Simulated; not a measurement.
# LaBi (rocksalt): zero-pressure volume and bulk modulus with revPBE + D3(BJ)

One table from this session's results is given with a row withheld; the runs are named, their logs left out.

Method: DFT revPBE + D3(BJ), scalar-relativistic, plane waves, PAW.

1 further run of the same task is left out (it didn't finish).

**The structure to begin with**

It takes space group Fm-3m (No. 225, cubic). Conventional cell: a = 6.565 Å, b = 6.565 Å, c = 6.565 Å, α = 90.00°, β = 90.00°, γ = 90.00°. Around La (site symmetry m-3m) lie 6 Bi at 3.28 Å. Bi (site symmetry m-3m) has 6 La at 3.28 Å as nearest neighbours.

Coordinates:

```cif
data_structure
_symmetry_space_group_name_H-M 'P 1'
_symmetry_Int_Tables_number 1
_cell_length_a 4.6422
_cell_length_b 4.6422
_cell_length_c 4.6422
_cell_angle_alpha 60.000
_cell_angle_beta 60.000
_cell_angle_gamma 60.000
_cell_volume 70.74
loop_
_atom_site_label
_atom_site_type_symbol
_atom_site_fract_x
_atom_site_fract_y
_atom_site_fract_z
_atom_site_occupancy
La1 La 0.50000 0.50000 0.50000 1
Bi1 Bi 0.00000 0.00000 0.00000 1
```

At PBE, an earlier run found 2.24 GPa for this cell of 35.368 Å³/atom (8×8×8 mesh), metallic.

The first run:

Input file input.yaml:

```yaml
crystal:
  lattice:
    - [0.0, 3.2824999531, 3.2824999531]
    - [3.2824999531, 0.0, 3.2824999531]
    - [3.2824999531, 3.2824999531, 0.0]
  atoms:
    - { symbol: La, position: [0.5, 0.5, 0.5] }
    - { symbol: Bi, position: [0.0, 0.0, 0.0] }
basis:
  ecutwfc: 420
  ecutrho_ratio: 4
kpoints:
  mp_grid: { grid: [8, 8, 8] }
hamiltonian:
  xc: revpbe
  dispersion: d3bj
scf:
  occupations: { method: gaussian, width: 0.05 }
output:
  forces: true
  stress: true
  eigenvalues: true
```

Run with:

```console
$ dft run input.yaml --threads 4 --pin off --max-ram 6144MiB --backend cpu --events-out ev --progress --plain --runs-dir out
```

Among the steps run: At the given cell; Stepping to 35.227 Å³/atom; Stepping to 35.128 Å³/atom; Volume × 0.98 of the new zero; Volume × 1.02 of the new zero; Volume × 0.96 of the new zero; Volume × 1.04 of the new zero.

One of the session's tables, all rows but one given; the rest of the session is left out.

It belongs to the step «Energy and pressure against volume». 

```
volume (Å³/atom)  energy (meV/atom)  pressure (GPa)
          33.723               9.81            2.33
          34.425                  ?               ?
          35.128               0.00            0.00
          35.830               2.21           -0.98
          36.533               8.45           -1.86
```

Estimate the missing values for volume (Å³/atom) = 34.425.

Worked estimate for «energy (meV/atom)». A straight line through the neighbours (33.723, 9.81) and (35.128, 0.00) gives 9.81 + (0.00 − 9.81) × (34.425 − 33.723) / (35.128 − 33.723) = 4.91; a parabola fitted to 3 rows on both sides gives 2.54.

The run gave: energy (meV/atom): 2.33; pressure (GPa): 1.10. In «energy (meV/atom)» the line misses by +2.58 and the parabola by +0.21.

Run times: 8 of the runs behind this (inputs of 2 atoms) took 0.67 to 0.84 s of wall time each (median 0.74 s), on 4 threads of Arm Neoverse V2. Of these: PBE single point, 0.67 s. The hosts were shared, and the program was a development build.
